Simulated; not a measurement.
The cell below belongs to a search over invented structures; it isn't taken from experiment.

Input and command of a plane-wave DFT calculation:

```yaml
crystal:
  lattice:
    - [5.1864857094, 0.0, 0.0014166725]
    - [0.0, 2.97638597, 0.0]
    - [-0.1177589077, 0.0, 9.4540329068]
  atoms:
    - { symbol: Al, position: [0.831469215, 0.0, 0.2721585922] }
    - { symbol: Al, position: [0.3293262423, 0.5, 0.2769814028] }
    - { symbol: Al, position: [0.670316752, 0.5, 0.5510866952] }
    - { symbol: Al, position: [0.1672507999, 0.0, 0.5555576795] }
    - { symbol: Ru, position: [0.4685293865, 0.0, 0.9950882272] }
    - { symbol: Ru, position: [0.0178929628, 0.5, 0.9900524539] }
    - { symbol: Ru, position: [0.8102375959, 0.0, 0.7941040944] }
    - { symbol: Ru, position: [0.3759640215, 0.5, 0.7850791129] }
    - { symbol: "N", position: [0.494954582, 0.0, 0.2117349133] }
    - { symbol: "N", position: [0.9980030454, 0.5, 0.2072983813] }
    - { symbol: "N", position: [0.8365768362, 0.0, 0.4767096602] }
    - { symbol: "N", position: [0.3328118935, 0.5, 0.4801487875] }
basis:
  ecutwfc: 500
kpoints:
  mp_grid: { grid: [6, 10, 4] }
  band_path:
    path:
      - [0.0, 0.0, 0.0]
      - [0.0, 0.5, 0.0]
      - [0.0, 0.5, 0.5]
      - [0.0, 0.0, 0.5]
      - [0.0, 0.0, 0.0]
      - [-0.5, 0.0, 0.5]
      - [-0.5, 0.5, 0.5]
      - [0.0, 0.5, 0.0]
      - [-0.5, 0.5, 0.0]
      - [-0.5, 0.0, 0.0]
      - [0.0, 0.0, 0.0]
    npoints: 10
hamiltonian:
  xc: r2scan
scf:
  occupations: { method: gaussian, width: 0.1 }
  n_extra_bands: 30
output:
  forces: true
  stress: true
  eigenvalues: true
  populations: true
  dos: { projected: true, de: 0.02, nscf_kmesh: { grid: [8, 12, 5] } }
  bader: false
  write_density: true
  write_potential: true
  elf: true
  volumetric_format: npy
```

```bash
dft run input.yaml --threads 1 --pin off --max-ram 2560MiB --backend cpu --events-out ev --progress --plain --runs-dir out
```

Processor: Intel(R) Xeon(R) Platinum 8375C CPU @ 2.90GHz (Ice Lake), 1 thread, on a host shared with other jobs.

Question: How long does it run, and how much memory does it take?

Answer: About 6.4 min, peak memory 1.7 GiB. It solves 78 bands at 84 k points (after reduction by symmetry) with about 3723 plane waves, in 14 SCF iterations.
